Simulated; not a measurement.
## Structure optimisation: cobalt, simple cubic

Computed with an electronic-structure code, DFT, RPBE, plane waves (420 eV) with PAW, scalar-relativistic. (PAW data from PBE, frozen cores regenerated.)

k-point mesh 14×14×14, Fermi-Dirac smearing 0.1 eV, no spin polarisation. Cell and atoms relax.

Starting structure:

```yaml
crystal:
  lattice:
    - [2.28685, 0.00000, 0.00000]
    - [0.00000, 2.28685, 0.00000]
    - [0.00000, 0.00000, 2.28685]
  atoms:
    - { symbol: Co, position: [0.00000, 0.00000, 0.00000] }
```

Problem. The pressure at the start is 4.3 GPa. By how much does the volume change?

Solution. From 11.96 to 12.26 Å³ per atom, 2.5 %. The final cell has a = 2.306 Å.

Problem. How much energy does the relaxation gain?

Solution. 4.0 meV per atom.

Path of the relaxation (the plane waves are chosen anew near the end, which can shift the energy a little):

```csv
step,E − E(final) (meV/atom),V (Å³/atom),P (GPa),max force (eV/Å)
0,3.96,11.959,4.34,0.000
1,1.11,12.108,2.12,0.000
2,0.23,12.253,0.09,0.000
3,0.24,12.259,0.00,0.000
4,0.00,12.259,0.02,0.000
```

Spin polarisation is off here; a magnetic state may lie lower.

Cost: the RPBE relaxation behind this took 3.3 s of wall time on 2 threads (processor not recorded). The program was a development build.
